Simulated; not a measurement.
Free-standing sheet of EuClF, relaxed with PBE+U+D3(BJ):

```
CELL_PARAMETERS angstrom
4.06459 0.00000 0.00000
-2.03230 3.52004 0.00000
0.00000 0.00000 32.00000
ATOMIC_POSITIONS crystal
Eu 0.00000 0.00000 0.50749
F 0.33333 0.66667 0.53547
Cl 0.66667 0.33333 0.45704
```

All runs: unnamed code, plane waves and PAW. First level: PBE+U+D3(BJ), scalar-relativistic. Settings: cutoff 420 eV, Γ-centred mesh 6×6×1 on the computed 3-atom cell, Gaussian smearing of 0.02 eV; U_eff Eu 6.00 eV on the f shells (Löwdin-orthogonalised atomic orbitals); collinear spin with starting moments 7.4 0.0 0.0 μB. No periodic images along c.

```
Band gap on the sampled k points                  : 2.95 eV
Least direct gap                                  : 2.96 eV (nearly direct)
Ionisation potential from the Kohn-Sham band edge : 4.43 eV (top face), 6.67 eV (bottom face)
Electron affinity from the Kohn-Sham band edge    : 1.48 eV (top face), 3.72 eV (bottom face)
Moment                                            : 7.00 μB per cell
```

Task: What does PBE+U+D3(BJ) with spin-orbit coupling give at the same atoms (6×6×1 mesh, 420 eV, moments along c)?

Result: Band gap on the sampled k points 2.72 eV; least direct gap 2.73 eV (nearly direct); ionisation potential from the Kohn-Sham band edge 4.20 eV (top face), 6.43 eV (bottom face); electron affinity from the Kohn-Sham band edge 1.48 eV (top face), 3.71 eV (bottom face).

The easy axis wasn't searched, and levels with spin-orbit coupling depend on the moments' direction.

The sheet is a generated trial structure of the 1T type, which may not exist.

Spin-orbit coupling narrows the gap by 0.23 eV: against the vacuum the valence top moves by +0.23 eV and the conduction bottom by 0.00 eV.

Wall-clock times with 3 atoms in the input: PBE+U+D3(BJ) single point, 39 s; PBE+U+D3(BJ) single point with spin-orbit coupling, 2.5 min. They ran on 4 threads of Intel Xeon Platinum 8375C (Ice Lake). Launch command: `dft run input.yaml --threads 4 --pin off --max-ram 10240MiB --backend cpu --events-out ev --progress --plain --runs-dir out`. Each time covers all that its run computed. The hosts were shared with other jobs. The program was a development build.
